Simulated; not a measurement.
# C interstitial in LaPd3, calculated

Level of theory: PBE, no spin polarisation, scalar-relativistic; plane waves to 420 eV (PAW set soft_2), k-mesh 3×3×3.

The relaxed host crystal (no gap at this level of theory):

```
La Pd
1.0
     4.23004    0.00000    0.00000
     0.00000    4.23004    0.00000
     0.00000    0.00000    4.23004
La Pd
1 3
Direct
  0.00000 0.00000 0.00000
  0.00000 0.50000 0.50000
  0.50000 0.50000 0.00000
  0.50000 0.00000 0.50000
```

Supercell of 32 atoms, rows of the matrix [[0,-2,0],[2,0,0],[0,0,2]] times the cell vectors; C interstitial at (0.000, 0.000, 0.500) in fractions of the cell above. Atoms are relaxed at the host's cell, from a start shaken by 0.05 Å near the defect.

How does the lattice relax around the defect?

Distances from the added C (Å), by shell of the perfect crystal:

| shell | perfect crystal | relaxed, charge 0 |
| --- | --- | --- |
| 2 La | 2.12 | 2.43 |
| 4 Pd | 2.12 | 2.06 |
| 8 Pd | 3.66 | 3.69 |

```csv
charge,gap of the cell on the mesh (eV)
0,0.00
```

Formation energy of the neutral defect: 2.86 eV, taking atoms from and to the elements' standard states (no corrections for gases), so it belongs to those chemical potentials alone.

Caveats: small supercell, so energies and levels can be off by tenths of an eV; one random start near the defect, so other minima are possible.

Wall time of the runs, where recorded: PBE cell relaxation (4 atoms), 3.4 s; PBE single point (32 atoms), 9.2 s; PBE relaxation (33 atoms), 7.4 min. They ran on 8 threads of Arm Neoverse V2. The times give a sense of scale, and aren't a controlled comparison. The machines were shared with other jobs. The program was a development build.
